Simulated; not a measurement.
A relaxed cell of Mg₅Te₃ is given with its symmetry left out. The cell was found from a structure generator's guess, not taken from experiment.

The calculation used DFT PBE, scalar-relativistic, plane waves, PAW. Cutoff 420 eV, Γ-centred mesh, Gaussian smearing, no spin polarisation.

```
Mg Te
1.0
     6.02255    0.00000    0.00000
     0.00000    6.02255    0.00000
     0.00000    0.00000    6.02255
Mg Te
5 3
Direct
  0.00000 0.50000 0.50000
  0.50000 0.00000 0.50000
  0.50000 0.50000 0.00000
  0.00000 0.00000 0.00000
  0.50000 0.50000 0.50000
  0.50000 0.00000 0.00000
  0.00000 0.50000 0.00000
  0.00000 0.00000 0.50000
```

Energies over the elements count from the elements' standard structures at the same level, with no fitted energy shifts.

Question: Find its symmetry and describe it.

Answer: Pm-3m (No. 221). Conventional cell: a = 6.023 Å. Around Mg on a site of symmetry 4/mmm lie 2 Mg at 3.01 Å and 4 Te at 3.01 Å; around Mg on a site of symmetry m-3m lie 6 Te at 3.01 Å; Mg on a second site of symmetry m-3m is surrounded by 6 Mg at 3.01 Å; Te is surrounded by 6 Mg at 3.01 Å.

Question: How far does it lie from the elements in energy?

Answer: −0.37 eV/atom.

Question: Is it a metal?

Answer: Yes, bands cross the Fermi level on the 6×6×6 mesh.

The last run used a 6×6×6 mesh for its 8-atom cell and Gaussian smearing of 0.10 eV. Spin–orbit coupling, which can matter for Te, is left out. The reference form of Te is held partly by dispersion forces, which this level lacks. A structure relaxed within its symmetry needn't be a true minimum. Another cell of the same search, in P2_1/m, lies 108 meV/atom lower, so this cell isn't the stable form at this level.

Timing: 3 of the runs behind this (PBE cell relaxation; inputs of 8 to 16 atoms) took 5.8 to 58 s of wall time each, on 1 to 4 threads of Intel Xeon 6975P-C (Granite Rapids). Launch command of the longest: `dft run input.yaml --threads 4 --pin off --max-ram 10240MiB --backend cpu --events-out ev --progress --plain --runs-dir out`. The hosts were shared, and the program was a development build.
